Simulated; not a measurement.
## Ge, omega (AlB2-type): geometry optimisation

These are results of an electronic-structure code, DFT, BLYP, plane waves (420 eV) with PAW, scalar-relativistic, not measurements. (PAW data from PBE, frozen cores regenerated.)

k-point mesh 8×8×11, Fermi-Dirac smearing 0.1 eV, no spin polarisation. Cell and atoms relax.

Starting structure:

```
Ge
1.0
     4.77273    0.00000    0.00000
    -2.38636    4.13331    0.00000
     0.00000    0.00000    2.92568
Ge
3
Direct
  0.00000 0.00000 0.00000
  0.33333 0.66667 0.50000
  0.66667 0.33333 0.50000
```

Question: The pressure at the start is 7.6 GPa. By how much does the volume change?

Answer: From 19.24 to 21.59 Å³ per atom, 12.2 %. The final cell has a = 5.070 Å, c = 2.909 Å (c/a = 0.574).

Question: How much energy does the relaxation gain?

Answer: 63.2 meV per atom.

Run time: the BLYP relaxation behind this (3 atoms in its input) needed 40 s (wall time) on 2 threads of Arm Neoverse N1. The host was shared with other jobs. The program was a development build.
